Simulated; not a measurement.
All numbers below come from DFT PBE, scalar-relativistic, plane waves, PAW. All cells share a 420 eV cutoff and Γ-centred k meshes spaced at most about 0.3 Å⁻¹ (about 0.25 or finer for metals, 2π included). No spin polarisation.

These are static total energies at zero pressure.

Two forms of Hf₃TiO₃ were relaxed alike.

A.

```xyz
7
Lattice="4.2726 0.0000 0.0000 0.0000 4.2726 0.0000 0.0000 0.0000 5.1657" Properties=species:S:1:pos:R:3 pbc="T T T"
Hf    2.1363    0.0000    2.0942
Hf    0.0000    2.1363    2.0942
Hf    2.1363    2.1363    4.9178
Ti    0.0000    0.0000    4.8726
O     0.0000    0.0000    2.7495
O     2.1363    0.0000    4.3210
O     0.0000    2.1363    4.3210
```

B.

```xyz
7
Lattice="4.4683 0.0000 0.0000 0.0000 4.4683 0.0000 0.0000 0.0000 4.5094" Properties=species:S:1:pos:R:3 pbc="T T T"
Hf    0.0000    2.2342    2.2547
Hf    2.2342    2.2342    0.0000
Hf    2.2342    0.0000    2.2547
Ti    0.0000    0.0000    0.0000
O     0.0000    2.2342    0.0000
O     2.2342    2.2342    2.2547
O     2.2342    0.0000    0.0000
```

Task: Which form is favoured at zero pressure, and by what margin per atom?

Result: A is lower, by 127 meV/atom. A has space group P4mm (No. 99), 13.5 Å³/atom and no gap on its mesh; B has space group P4/mmm (No. 123), 12.9 Å³/atom and no gap. Counting O atoms around Hf and Ti (those within 1.25 times the shortest such distance or 1.15 times the sum of covalent radii, 1.27 where that leaves under three; a slash parts the counts of unlike sites), A has Hf 3/4, Ti 5 and B has Hf 4/6, Ti 4. The lower one is the more open, so pressure narrows the difference. In A, around Hf on a site of symmetry 2mm lie 3 O at 2.23 Å, 1 O at 2.94 Å, 6 Hf at 3.02–3.17 Å, 2 Ti at 3.20 Å and 2 Ti at 3.50 Å; around Ti lie 5 O at 2.12–2.21 Å, 4 Hf at 3.02 Å, 1 O at 3.04 Å, 4 Hf at 3.20 Å and 4 Hf at 3.50 Å; around O on a site of symmetry 4mm lie 1 Ti at 2.12 Å and 4 Hf at 2.23 Å; 2 more sites not described. In B, Hf on a site of symmetry mmm has 4 O at 2.23–2.25 Å, 8 Hf at 3.16–3.17 Å and 4 Ti at 3.17 Å; around Ti lie 4 O at 2.23 Å and 12 Hf at 3.16–3.17 Å; O on a site of symmetry mmm is surrounded by 2 Ti at 2.23 Å and 4 Hf at 2.23–2.25 Å; 2 more sites not described. Both come from invented guesses.

These runs have no spin–orbit coupling, which can matter for Hf. A magnetic state wasn't ruled out in cells without spin, among them P4mm, P4/mmm. Cells relaxed within their symmetry can be saddle points.
